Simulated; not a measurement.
GaB₃Sb₄, ordered on the zincblende lattice with 8 atoms a cell, 8 atoms and 82 valence electrons in a cell of about 164 Å³, was run 6 times in a PAW code, each time on 4 threads of Arm Neoverse V2, with other jobs on the host. The times are single readings and vary with the host's load.

```
                  run  k mesh  irreducible k  cutoff (eV)  plane waves  bands  SCF iterations  wall time  peak host memory (GiB)
      relaxation, PBE   6×6×2             20          420         3301     50              44       24 s                    0.53
   relaxation, r2SCAN   6×6×2             20          500         4133     50              37          ?                       ?
           bands, PBE   6×6×2             20          420         3237     47               7          ?                       ?
 single point, r2SCAN   6×6×2             20          500         4133     47               8       10 s                    0.78
  single point, HSE06   4×4×2             12          420         3237     47              25       94 s                     2.4
single point, PBE+SOC   6×6×2             20          420         3237     94              10          ?                       ?
```

Problem. Estimate the missing times and memories.

Solution.
```tsv
run	wall time	peak host memory (GiB)
single point, PBE+SOC	50 s	1.7
bands, PBE	15 s	0.75
relaxation, r2SCAN	39 s	0.84
```

Only the levels marked +SOC include spin-orbit coupling.
